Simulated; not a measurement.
Level of theory: DFT PBE, scalar-relativistic, plane waves, PAW. All cells share a 420 eV cutoff and Γ-centred k meshes spaced at most about 0.3 Å⁻¹ (about 0.25 or finer for metals, 2π included). Spin is collinear in cells that carry moments; the others ran without spin or lost their moments.

Each guess is relaxed in cell and atoms at zero pressure, on a coarse mesh first where it starts far from rest and then on a converged one. The steps can't lower the symmetry of the start, but it can rise. Energies are static (0 K, no zero-point motion).

Two unrelaxed guesses for HfNbF3:

Guess 1.

```
CELL_PARAMETERS angstrom
4.49520 0.00000 0.00000
-2.24760 3.89296 0.00000
0.00000 0.00000 4.58505
ATOMIC_POSITIONS crystal
Hf 0.00000 0.00000 0.50000
Nb 0.00000 0.00000 0.00000
F 0.50000 0.00000 0.50000
F 0.00000 0.50000 0.50000
F 0.50000 0.50000 0.50000
```

Guess 2.

```
CELL_PARAMETERS angstrom
4.04921 0.00000 0.00000
0.00000 2.88460 2.88803
0.00000 -2.88460 2.88803
ATOMIC_POSITIONS crystal
Hf 0.50000 0.46900 0.46900
Nb 0.00000 0.00000 0.00000
F 0.50000 0.48200 0.96200
F 0.50000 0.96200 0.48200
F 0.00000 0.48000 0.48000
```

Question: Where do they end, and which end is lower?

Answer: Guess 2 ends lower, by 0.97 eV/atom. Guess 1: P6/mmm at 16.0 Å³/atom → P6/mmm at 20.3 Å³/atom; Guess 2: Amm2 at 13.5 Å³/atom → Amm2 at 14.9 Å³/atom. Counting F atoms around Hf and Nb (those within 1.25 times the shortest such distance or 1.15 times the sum of covalent radii, 1.27 where that leaves under three; a plus sign parts nearer from farther groups; the shortest distance is added where it exceeds 1.18 times the sum of covalent radii), the end of guess 1 has Hf 6, Nb 12 from 3.7 Å and the end of guess 2 has Hf 4, Nb 4+1. End of guess 1. Conventional cell: a = 4.390 Å, c = 6.080 Å. Hf has 6 F at 2.20 Å and 2 Nb at 3.04 Å; Nb is surrounded by 2 Hf at 3.04 Å; F has 4 F at 2.20 Å and 2 Hf at 2.20 Å. End of guess 2. Conventional cell: a = 2.952 Å, b = 7.542 Å, c = 6.677 Å. Around Hf lie 4 F at 2.21–2.24 Å, 2 Nb at 2.81 Å and 2 Hf at 2.95 Å; around Nb lie 4 F at 2.24 Å, 1 F at 2.60 Å, 2 Hf at 2.81 Å and 2 Nb at 2.95 Å; F on a site of symmetry m has 1 Hf at 2.21 Å and 2 Nb at 2.24 Å; 1 more site not described.

Ends held by symmetry can be saddle points. Spin–orbit coupling, which can matter for Hf, is left out. Another magnetic order may lie lower.
